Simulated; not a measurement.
The structure comes from a relaxation in the same program, started in the wurtzite type, and has space group P6_3/mmc. Whether it is a known phase or the ground state wasn't checked. The relaxation left the symmetry of that type.

LuBi: DFT, PBE, PAW with the program's default frozen-core files, scalar-relativistic.

Command: `dft run input.yaml --threads 1 --pin off --max-ram 4096MiB --backend cpu --events-out ev --progress --plain --runs-dir out` The run took 70 s on 1 thread of Arm Neoverse V2, on a shared host, peak memory 0.71 GiB.

```yaml
crystal:
  lattice:
    - [5.2973923499, 0.0, 0.0]
    - [-2.648696175, 4.5876763488, 0.0]
    - [0.0, 0.0, 6.1739646792]
  atoms:
    - { symbol: Lu, position: [0.3333333333, 0.6666666667, -0.0619989159] }
    - { symbol: Lu, position: [0.6666666667, 0.3333333333, 0.4380010841] }
    - { symbol: Bi, position: [0.3333333333, 0.6666666667, 0.4379989159] }
    - { symbol: Bi, position: [0.6666666667, 0.3333333333, 0.9379989159] }
kpoints:
  mp_grid: { grid: [9, 9, 5] }
  band_path:
    path:
      - [0.0, 0.0, 0.0]
      - [0.5, 0.0, 0.0]
      - [0.3333333333, 0.3333333333, 0.0]
      - [0.0, 0.0, 0.0]
      - [0.0, 0.0, 0.5]
      - [0.5, 0.0, 0.5]
      - [0.3333333333, 0.3333333333, 0.5]
      - [0.0, 0.0, 0.5]
      - [0.5, 0.0, 0.5]
    npoints: 14
scf:
  occupations: { method: fermi_dirac, width: 0.05 }
hamiltonian:
  xc: pbe
  pseudopotentials: { kind: paw }
output:
  forces: true
  stress: true
  eigenvalues: true
  efg: { contact_densities: true }
  populations: true
  bader: true
  dos: { projected: true, de: 0.2, e_range: [-14, 8] }
  write_density: true
  write_potential: true
  elf: true
  volumetric_format: npy
```

Output:

```
Warning: the atoms were moved onto the symmetric positions of the space group found under crystal.symmetry.tolerance 1.0e-5 (fractional; no operation is sought that the atoms, as they stand in a round, miss by more than twice it, and no atom is moved by as much as it), and the run uses the moved positions. Before a round's move an operation carried an atom to 1.34e-5 Å from where it should land, the largest such distance. Atom 0 (counting from 0) moved farthest, by 6.69e-6 Å; the longest move in fractions of the cell, of whichever atom, is 0.10 of the tolerance, in 1 round. To run the atoms as typed, lower crystal.symmetry.tolerance until the operations that they miss are no longer found, or set crystal.symmetry.detect: false (a key that needs symmetry detection or time reversal refuses this as the deck is read). The positions used, in the order of the run's atom list: position: [0.3333333333333333, 0.6666666666666666, -0.062000000000000055]; position: [0.6666666666666666, 0.3333333333333333, 0.438]; position: [0.3333333333333333, 0.6666666666666666, 0.438]; position: [0.6666666666666666, 0.3333333333333333, 0.938]; The lattice was moved too: crystal.lattice keeps the space group found at crystal.symmetry.tolerance 1.0e-5 only nearly: the operation that it misses by the most changes a squared length by the fraction 2.18e-11. The run uses the lattice that is a stretch of the typed one, with no rotation, onto the one that keeps every operation to a double's rounding (on a very oblique basis the stretch itself rounds by more); the deck's lattice vector that moved farthest moved by 3.27e-11 Å. To run the lattice as typed, set crystal.symmetry.detect: false, as for the atoms. crystal.lattice made exact, in Å and degrees: [[5.297392349884559, 2.8867447861380885e-11, 0.0], [-2.6486961749672795, 4.587676348798938, 0.0], [0.0, 0.0, 6.1739646792]]. Pasted over the deck's crystal.lattice, beside positions in fractional coordinates, it runs the same cell (given as lengths and angles, that cell in the form's own orientation, a rigid turn of the misfit's size from the one run here, for which a checkpoint.post_process_only pass over this run's state can be refused: where this run relaxes nothing, give such a pass this deck's own crystal.lattice, as typed; behind a relaxation, as crystal.lattice, the state's own cell, identity.cell in its checkpoint.json), and a matrix so pasted ends this notice, except on a very skew basis of the lattice, where the rounding of the pasted numbers themselves can read as a misfit: the cell is then moved again, and that move is told again. The lattice as run is in this notice's lattice.as_run_ang field (Run.prep()["deck_notices"] in Python, the deck_notice line of an events file, deck_notices of dft run --dry-run=json, or deck_notices in record.json in the deck's checkpoint.write directory).
Lu: projections on atomic orbitals take those of the free atom [Kr 4d10] 4f14 5s2 5p6 5d1 6s2, of charge +0.00 (hamiltonian.pseudopotentials.projection_atoms); the dataset's partial waves leave at most 5.1e-5 of an orbital's norm unspanned inside its sphere
Lu, Bi: output.efg is read without spin–orbit coupling, which moves field gradients at and beside such atoms by some per cent and up to a factor of two; PAW files take it under magnetization.noncollinear and magnetization.spin_orbit
Engine: dft
Pseudopotentials: kind: paw
Pseudopotential: Lu, paw, valence charge 25, recommended cutoff 420 eV (normal)
Pseudopotential: Bi, paw, valence charge 15, recommended cutoff 420 eV (normal)
Functional definition: PBE
  parameter kappa = 0.804
  parameter beta = 0.06672455060314922
  exchange = pbe_x(kappa = kappa, mu = beta*pi^2/3)
  correlation = pbe_c(beta = beta)
Crystal: 4 atoms, lattice volume = 150.044 Å³
Basis set: ecut = 420 eV, 2955 PW (Γ), exchange–correlation on 72×72×90 points (8 copies of the dense FFT grid, shifted against one another)
Bands: 48, of which v1, the nominal top of the filled ones, is band 40 counted from 1 (39 counted from 0)
Symmetry: 24 space group operations
Space group: P63/mmc (ITA 194), of the structure as read, at distance tolerance 5.3e-5 Å
k-points: 36 of 405
Non-local potential: Lu, projectors of the file, l = 0: 3, l = 1: 2, l = 2: 2, l = 3: 3
Non-local potential: Bi, projectors of the file, l = 0: 2, l = 1: 2, l = 2: 2, l = 3: 2
PAW form: soft (Blöchl's): semilocal exchange-correlation on the pseudo side does not see the compensation charge
PAW one-centre angular grid: Lu, 590 points (default); XC on 64 Gauss nodes
PAW one-centre angular grid: Bi, 590 points (default); XC on 64 Gauss nodes
Initial density: superposition of atomic densities (neutral atoms: chi_scale 0, normalization atom), corrected by the library's trained network
Initial wavefunctions: pseudopotential atomic-orbital guess
Functional: x = pbe(κ = 0.804, μ = 0.2195149727645171), c = pbe(β = 0.06672455060314922)
SCF iter   1: F=—  HF=-54259.971439 eV  |F-HF|=—  |Δ(HF+E_count)|=         —  Δρ=1.66e-3  dr2=6.21e-3  ethr=1.77e-3  ⟨swp⟩=8.1  Hψ=7356  notcnv=0  defer=2
preconditioner: auto → none  [metal: Δε(μ)=0.113 eV  Ē_g=15.454 eV  σ=0.050 eV  W_gap=0.50  n_scr=40 (ndim 8)  ℏωp=26.4 eV  f_vac=0.163  D(μ)=0.41/eV (n_scr^D=0)  sad-step TF]
SCF iter   2: F=—  HF=-54259.966646 eV  |F-HF|=—  |Δ(HF+E_count)|=   4.79e-3  Δρ=1.16e-3  dr2=3.66e-3  ethr=7.77e-6  ⟨swp⟩=3.2  Hψ=4657  notcnv=0  defer=20
SCF iter   3: F=—  HF=-54259.967042 eV  |F-HF|=—  |Δ(HF+E_count)|=   3.96e-4  Δρ=6.79e-4  dr2=4.35e-4  ethr=4.57e-6  ⟨swp⟩=2.1  Hψ=3235  notcnv=0  defer=20
SCF iter   4: F=—  HF=-54259.966680 eV  |F-HF|=—  |Δ(HF+E_count)|=   3.61e-4  Δρ=2.59e-4  dr2=9.97e-5  ethr=5.43e-7  ⟨swp⟩=3.0  Hψ=4299  notcnv=0  defer=20
SCF iter   5: F=—  HF=-54259.966668 eV  |F-HF|=—  |Δ(HF+E_count)|=   1.29e-5  Δρ=1.49e-4  dr2=2.16e-5  ethr=1.25e-7  ⟨swp⟩=2.1  Hψ=3194  notcnv=0  defer=20
SCF iter   6: F=—  HF=-54259.966667 eV  |F-HF|=—  |Δ(HF+E_count)|=   6.37e-7  Δρ=4.61e-5  dr2=1.84e-6  ethr=2.69e-8  ⟨swp⟩=3.3  Hψ=4434  notcnv=0  defer=20
SCF iter   7: F=—  HF=-54259.966668 eV  |F-HF|=—  |Δ(HF+E_count)|=   1.52e-6  Δρ=8.97e-6  dr2=8.83e-8  ethr=1.25e-10  ⟨swp⟩=17.1  Hψ=21223  notcnv=0
SCF iter   8: F=-54259.966668 eV  HF=-54259.966668 eV  |F-HF|=3.34e-8  |Δ(HF+E_count)|=   5.66e-8  Δρ=4.39e-6  dr2=1.11e-8  ethr=1.10e-10  ⟨swp⟩=12.4  Hψ=16400  notcnv=0
SCF 1 converged in 8 iterations: F = -54259.966668 eV  dr2 = 1.11e-8
  Residual-converged pass: ⟨swp⟩=1.0  Hψ=1873  notcnv=0  max |occ|·‖R‖ = 7.1e-9 eV (tolerance 1.0e-8 eV)  dr2=1.11e-8  dr2_onsite=4.69e-8  max |Δocc| = 1.7e-11
  greatest PAW one-centre occupation: 0.998 electrons in one spin orbital (limit 2), on the Lu atom at site 1 (counted from 0), in its partial waves of l = 0
NSCF: frozen V_eff on 113 k-points
SCF converged after 8 iterations
Free energy (F): -54259.966668 eV
Harris-Foulkes:  -54259.966668 eV  (|F-HF|=3.34e-8)
Internal energy: -54259.963492 eV  (E = F + TS)
E sigma→0 (E₀):  -54259.965080 eV
Entropy (-TS):   -0.003177 eV (-0.794 meV/atom)
Fermi energy:    9.633781 eV
--- Per-component energies (eV) ---
  E_band       = -474.913940
  E_kinetic    = 1441.375901
  E_local      = -19527.521988  (includes V_loc(G=0)·N_el)
  E_nonlocal   = 2267.812714
  E_hartree    = 8005.749877
  E_xc         = -736.176879
  E_vxc        = -802.066786  (∫ρ·V_xc dr)
  E_paw        = -36075.706002  (= ΣΔE_a)
  E_vpaw       = 133.981797  (= ΣTr[D̂ρ^β])
  E_aug_tail   = -0.000809  (compensation charges beyond the density's cutoff)
  E_ewald      = -9635.496306
  E_smearing   = -0.003177  (= −TS)
  E_closure    = -0.000000  (closes the sum)
  Σ components = -54259.966668   (vs F -54259.966668, Δ=0.00e0)
--- Forces (eV/Å), atoms counted from 1 ---
  atom   1  Lu    -0.00000000    -0.00000000     0.00000000
  atom   2  Lu     0.00000000     0.00000000     0.00000000
  atom   3  Bi    -0.00000000    -0.00000000     0.00000000
  atom   4  Bi     0.00000000     0.00000000     0.00000000
  max |Σ_I F_I| component: 1.85e-17 eV/Å
--- Stress (GPa, compression-positive) ---
        0.013905       0.000000       0.000000
        0.000000       0.013905       0.000000
        0.000000       0.000000      -0.001680
  P = ⅓ Tr σ = 0.0087 GPa (0.087 kbar)
--- PAW observables at the nuclei: V_zz in 10²¹ V/m², potentials from the cell's mean, atoms counted from 1 ---
  atom   1  Lu V_zz =    -9.212857   η = 0.0000   by run symmetry: allowed
            electrostatic potential = -13864.927981 V   contact ρ = 6964869.866465 e/Å³
  atom   2  Lu V_zz =    -9.212857   η = 0.0000   by run symmetry: allowed
            electrostatic potential = -13864.927981 V   contact ρ = 6964869.866465 e/Å³
  atom   3  Bi V_zz =    -2.194607   η = 0.0000   by run symmetry: allowed
            electrostatic potential = -17829.826108 V   contact ρ = 17905942.917338 e/Å³
  atom   4  Bi V_zz =    -2.194607   η = 0.0000   by run symmetry: allowed
            electrostatic potential = -17829.826108 V   contact ρ = 17905942.917338 e/Å³
--- Band table (eV; the first three rows and the last of 36) ---
  k-point 0: bands = ["-47.6345", "-47.6336", "-18.3394", "-18.3394", "-18.3261", "-18.3261", "-18.2710", "-18.2384", "-12.5743", "-12.5735", "-12.5211", "-12.5211", "-12.5202", "-12.5202", "-12.5187", "-12.5187", "-12.4997", "-12.4997", "-1.6958", "-0.7192", "3.6234", "3.6260", "3.6297", "3.6379", "3.6416", "3.6416", "3.6428", "3.6428", "3.6483", "3.6567", "3.6567", "3.6603", "3.6603", "3.6680", "6.6687", "7.3601", "7.3601", "7.9605", "7.9605", "10.2490", "10.4571", "10.4571", "10.4645", "10.7104", "11.6721", "12.1165", "12.1165", "13.3574"]
  k-point 1: bands = ["-47.6344", "-47.6337", "-18.3382", "-18.3382", "-18.3274", "-18.3274", "-18.2718", "-18.2454", "-12.5664", "-12.5657", "-12.5212", "-12.5212", "-12.5211", "-12.5211", "-12.5157", "-12.5157", "-12.5009", "-12.5009", "-1.5759", "-0.7681", "3.6237", "3.6257", "3.6302", "3.6364", "3.6413", "3.6413", "3.6423", "3.6423", "3.6520", "3.6588", "3.6588", "3.6617", "3.6617", "3.6736", "6.4339", "7.3571", "7.3571", "7.8090", "7.8090", "8.5904", "10.7063", "10.7726", "10.7726", "11.2357", "12.2328", "12.2328", "13.2123", "13.2123"]
  k-point 2: bands = ["-47.6342", "-47.6339", "-18.3350", "-18.3350", "-18.3309", "-18.3309", "-18.2698", "-18.2598", "-12.5535", "-12.5531", "-12.5214", "-12.5214", "-12.5214", "-12.5214", "-12.5101", "-12.5101", "-12.5046", "-12.5046", "-1.2752", "-0.9552", "3.6243", "3.6251", "3.6317", "3.6339", "3.6411", "3.6411", "3.6414", "3.6414", "3.6623", "3.6623", "3.6634", "3.6634", "3.6635", "3.6758", "6.3738", "7.0899", "7.3967", "7.3967", "7.5535", "7.5535", "11.0630", "11.4683", "11.4683", "11.4810", "12.1331", "12.1331", "13.1939", "13.1939"]
  k-point 35: bands = ["-47.6340", "-47.6340", "-18.3368", "-18.3368", "-18.3340", "-18.3283", "-18.2630", "-18.2630", "-12.5461", "-12.5461", "-12.5356", "-12.5356", "-12.5325", "-12.5302", "-12.5125", "-12.5070", "-12.5070", "-12.5046", "-0.8132", "-0.8132", "3.6081", "3.6081", "3.6237", "3.6237", "3.6393", "3.6393", "3.6404", "3.6440", "3.6584", "3.6607", "3.6656", "3.6656", "3.6779", "3.6779", "5.5375", "5.5375", "7.0761", "7.5799", "8.2371", "8.2371", "10.5647", "10.9206", "11.7182", "11.9521", "11.9521", "12.1634", "12.1634", "12.5204"]
--- Löwdin populations: 4 sites ---
  site symbol       q [e]
     0     Lu     24.3925
     1     Lu     24.3925
     2     Bi     15.5432
     3     Bi     15.5432
  spilling = 0.001606 (of n_electrons = 80.000000)
--- Bader charges: 4 sites ---
  site symbol  charge [e]  shift [e]
     0     Lu      1.5469     0.0000
     1     Lu      1.5469     0.0000
     2     Bi     -1.5469     0.0000
     3     Bi     -1.5469     0.0000
  estimated error of the sums over rays = 6.2e-4 e
```

populations.tsv:

```
# site	symbol	l	j	q
# orbitals = lowdin
# n_electrons = 80.000000
# spilling = 0.001606
# projection_atom_Lu: [Kr 4d10] 4f14 5s2 5p6 5d1 6s2
0	Lu	0_5S	-	1.989061
0	Lu	0_6S	-	0.553958
0	Lu	1_5P	-	5.990012
0	Lu	2_5D	-	1.862359
0	Lu	3_4F	-	13.997137
1	Lu	0_5S	-	1.989061
1	Lu	0_6S	-	0.553958
1	Lu	1_5P	-	5.990012
1	Lu	2_5D	-	1.862359
1	Lu	3_4F	-	13.997137
2	Bi	0_6S	-	1.652737
2	Bi	1_6P	-	3.904538
2	Bi	2_5D	-	9.985968
3	Bi	0_6S	-	1.652737
3	Bi	1_6P	-	3.904538
3	Bi	2_5D	-	9.985968
```

bader_charges.tsv:

```
# site	symbol	x_ang	y_ang	z_ang	partial_charge_e	electrons	volume_ang3	relative_density_drop	shared_charge_e	partial_wave_shift_e
# quadrature_error_electrons = 6.2e-4
0	Lu	0.0000	3.0585	-0.3828	1.54689	69.45311	20.64	-	1.54689	0.00000
1	Lu	2.6487	1.5292	2.7042	1.54689	69.45311	20.64	-	1.54689	0.00000
2	Bi	0.0000	3.0585	2.7042	-1.54688	84.54688	54.38	-	-1.54688	0.00000
3	Bi	2.6487	1.5292	5.7912	-1.54688	84.54688	54.38	-	-1.54688	0.00000
```
